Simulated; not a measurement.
Relaxing BaPb3

These are results of an electronic-structure code, DFT PBE, scalar-relativistic, plane waves, PAW, not measurements. Cutoff 420 eV, Γ-centred k mesh, Gaussian smearing, no spin polarisation in the final step.

The start puts BaPb3 on the A15 structure type (Pm-3n, No. 223), with Ba in place of Si, Pb in place of Cr, at a guessed volume.

```yaml
crystal:
  lattice:
    - [6.55825, 0.00000, 0.00000]
    - [0.00000, 6.55825, 0.00000]
    - [0.00000, 0.00000, 6.55825]
  atoms:
    - { symbol: Ba, position: [0.00000, 0.00000, 0.00000] }
    - { symbol: Ba, position: [0.50000, 0.50000, 0.50000] }
    - { symbol: Pb, position: [0.00000, 0.50000, 0.25000] }
    - { symbol: Pb, position: [0.00000, 0.50000, 0.75000] }
    - { symbol: Pb, position: [0.25000, 0.00000, 0.50000] }
    - { symbol: Pb, position: [0.75000, 0.00000, 0.50000] }
    - { symbol: Pb, position: [0.50000, 0.75000, 0.00000] }
    - { symbol: Pb, position: [0.50000, 0.25000, 0.00000] }
```

Cell and atoms relax at zero pressure; the relaxation can't lower the symmetry of the start.

Energies over the elements count from the elements' standard structures at the same level, with no empirical corrections.

(1) Which crystal results?

(2) What are its volume, energy, density and gap?

Answers

(1) It keeps Pm-3n (No. 223). The result has the A15 structure. Conventional cell: a = 6.577 Å. Around Ba lie 12 Pb at 3.68 Å; around Pb lie 2 Pb at 3.29 Å, 4 Ba at 3.68 Å and 8 Pb at 4.03 Å.

Space group Pm-3n (No. 223). a = 6.577 Å, b = 6.577 Å, c = 6.577 Å, α = 90.00°, β = 90.00°, γ = 90.00°
| atom | site | symmetry | x | y | z |
| --- | --- | --- | --- | --- | --- |
| Ba | 2a | m-3. | 0.0000 | 0.0000 | 0.0000 |
| Pb | 6c | -4m.2 | 0.0000 | 0.5000 | 0.2500 |

(2) The volume per atom is 35.56 Å³. The density is 8.86 g/cm³ and the energy over the elements is -0.18 eV/atom. The gap on the 6×6×6 mesh is 0 eV (a metal).

The final run used a 6×6×6 mesh on its 8-atom cell and 0.10 eV smearing. For metals, differences of a few meV/atom aren't resolved. Spin–orbit coupling is left out. Symmetry constrained the relaxation, so the result can be a saddle point. The steps took about 2 core-minutes in all.

Hardware used for the timed run behind this: one thread of Arm Neoverse V1. The host was shared with other jobs. The program was a development build.
